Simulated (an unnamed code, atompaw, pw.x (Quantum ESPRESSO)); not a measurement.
## What a changed setting does to a pw.x run (fcc Al)

Potential: PAW, atompaw 4.2.0.5, PBEsol; core [Ne], reference 3s1 3p2; waves: 3s (bound): rc 2.70 bohr; 3s channel at 0.3 Ry: rc 2.70 bohr; 3p (bound): rc 2.70 bohr; 3p channel at 0.9 Ry: rc 2.70 bohr; 3d channel at -0.2 Ry: rc 2.60 bohr; local part: troulliermartins scheme with l = 3 at -0.5 Ry, radius 2.30 bohr; core correction: smooth core density matched at 2.20 bohr; augmentation: sinc compensation charge, radius 2.30 bohr; PAW radius 2.70 bohr; waves and projectors: custom polynom2 7 10 vanderbiltortho.

The reference run (k-mesh 14³, cutoffs 40/400 Ry, Fermi–Dirac 0.01 Ry, mixing_beta 0.4, conv_thr 1e-9, no spin) gives 0.65 GPa at 16.207 Å³/atom, where all-electron LAPW gives -0.16 GPa. This run, with its own iteration cap, changes degauss to 0, a wrong or extreme entry chosen on purpose.

```
&control
  calculation='scf', prefix='x', pseudo_dir='./', outdir='./tmp', tstress=.true., disk_io='none'
/
&system
  ibrav=0, nat=1, ntyp=1, ecutwfc=40, ecutrho=400, nbnd=8,
  occupations='smearing', smearing='fd', degauss=0
/
&electrons
  conv_thr=1e-09, mixing_beta=0.4, electron_maxstep=70
/
ATOMIC_SPECIES
Al 1.0 Al.UPF
CELL_PARAMETERS angstrom
  0.00000000 2.00858807 2.00858807
  2.00858807 0.00000000 2.00858807
  2.00858807 2.00858807 0.00000000
ATOMIC_POSITIONS crystal
Al 0.0000 0.0000 0.0000
K_POINTS automatic
14 14 14 0 0 0
```

```bash
pw.x < Al.scf.in > Al.scf.out
```

Task: How does the run end?

Result: It stops with "set_occupations: smearing requires a value for gaussian broadening (degauss)".

```
Error in routine  set_occupations (1):
      smearing requires a value for gaussian broadening (degauss)
```

The run took about 0.5 s on one core of a shared server CPU.

The version of Quantum ESPRESSO was 7.5.
